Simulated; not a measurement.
Method: DFT PBE, scalar-relativistic, plane waves, PAW. All cells share a 420 eV cutoff and Γ-centred k meshes spaced at most about 0.3 Å⁻¹ (about 0.25 or finer for metals, 2π included). No spin polarisation.

Temperature and zero-point effects are left out.

Two relaxed structures of MgBe₃S:

A.

```xyz
5
Lattice="2.6348 -3.4124 0.0000 2.6348 3.4124 0.0000 0.0000 0.0000 4.0642" Properties=species:S:1:pos:R:3 pbc="T T T"
Mg    2.6348    0.0000    0.0000
Be    0.0000    0.0000    0.0000
Be    1.3174    1.7062    2.0321
Be    1.3174   -1.7062    2.0321
S     0.0000    0.0000    2.0321
```

B.

```xyz
5
Lattice="3.9704 0.0000 0.0000 0.0000 3.9704 0.0000 0.0000 0.0000 6.4879" Properties=species:S:1:pos:R:3 pbc="T T T"
Mg    1.9852    1.9852    2.1298
Be    0.0000    1.9852    4.0286
Be    1.9852    0.0000    4.0286
Be    1.9852    1.9852    4.3882
S     1.9852    1.9852    6.3129
```

Problem. Which would you expect to be lower, and how large is the difference?

Solution. B is lower, by 90 meV/atom. A has space group Cmmm (No. 65), 14.6 Å³/atom and no gap on its mesh; B has space group P4mm (No. 99), 20.5 Å³/atom and no gap. Counting Be or Mg atoms around S (for each partner element, those within 1.25 times its shortest distance or 1.15 times the sum of covalent radii, where it is the nearest in units of that sum or under 1.3), A has S 6 and B has S 2. The lower one is the more open, so pressure narrows the difference. Even the lower one lies +0.56 eV/atom against the reference forms of the elements (uncorrected), so neither is stable at this level. In A, Mg has 2 Be at 2.63 Å, 8 Be at 2.96 Å, 4 S at 3.33 Å and 2 Be at 3.41 Å; around Be on a site of symmetry mmm lie 2 S at 2.03 Å, 2 Mg at 2.63 Å, 8 Be at 2.96 Å and 2 Mg at 3.41 Å; S has 2 Be at 2.03 Å, 4 Be at 2.16 Å and 4 Mg at 3.33 Å; 1 more site not described. In B, Mg has 1 Be at 2.26 Å, 1 S at 2.30 Å and 4 Be at 2.75 Å; Be on a site of symmetry 2mm is surrounded by 2 Be at 2.02 Å and 2 Mg at 2.75 Å; S has 1 Be at 1.92 Å and 1 Mg at 2.30 Å; 1 more site not described. Both come from invented guesses. Shaken at random and relaxed again, A falls into a cell with space group Pmc2_1 (No. 26), 0.58 eV/atom lower, so it is a saddle point or a shallow minimum. The lowest form computed isn't among them: it has space group P31m (No. 157), 16.2 Å³/atom and lies 0.52 eV/atom below the best shown.

Cells without such a test can be saddle points. Some structure types and database cells were kept out of the candidates from the start, so a known form may be missing.
